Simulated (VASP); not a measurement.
# SnSe: Mössbauer parameters, by functional and GGA

SnSe, Pnma (no. 62), 8 atoms in the cell.

| Functional | GGA | LASPH | Quadrupole splitting of Sn (mm/s) |
|---|---|---|---|
| LDA | CA | .True. | 0.971 |
| PBE | PE | .True. | 0.982 |
| PBEsol | PS | .True. | 0.958 |
| RPBE | RP | .True. | 1.000 |
| r2SCAN | default | .True. | 1.104 |
| SCAN | default | .True. | 0.978 |
| TPSS | default | .True. | 1.010 |
| PBE | PE | .False. | 0.982 |

## Input of the first row

INCAR:
```
SYSTEM = SnSe
GGA = CA
PREC = Accurate
ENCUT = 400
EDIFF = 1E-7
LREAL = .False.
LASPH = .True.
ALGO = Normal
NELM = 120
LWAVE = .False.
LCHARG = .False.
ISMEAR = 0
SIGMA = 0.02
KPAR = 4
LEFG = .True.
QUAD_EFG = -132 0
```

KPOINTS:
```
k-points
0
Gamma
  2 6 6
```

POSCAR:
```
SnSe
1.0
   11.4200000000      0.0000000000      0.0000000000
    0.0000000000      4.1900000000      0.0000000000
    0.0000000000      0.0000000000      4.4600000000
Sn Se
4 4
Direct
    0.8770000000      0.7500000000      0.9090000000
    0.6230000000      0.2500000000      0.4090000000
    0.3770000000      0.7500000000      0.5910000000
    0.1230000000      0.2500000000      0.0910000000
    0.6430000000      0.7500000000      0.9840000000
    0.8570000000      0.2500000000      0.4840000000
    0.1430000000      0.7500000000      0.5160000000
    0.3570000000      0.2500000000      0.0160000000
```

Commands:
```
cat potpaw_LDA.64/Sn_d/POTCAR potpaw_LDA.64/Se/POTCAR > POTCAR
mpirun -np 4 vasp_std > vasp.out
```

Changes of the last row against the first:
```
- GGA = CA
- LASPH = True
+ GGA = PE
+ LASPH = False
- cat potpaw_LDA.64/Sn_d/POTCAR potpaw_LDA.64/Se/POTCAR > POTCAR
+ cat potpaw_PBE.64/Sn_d/POTCAR potpaw_PBE.64/Se/POTCAR > POTCAR
```

VASP 6.6.1 took 78 s on 4 cores (Intel Xeon Platinum 8275CL @ 3.00GHz (Skylake/Cascade Lake)), a shared host.
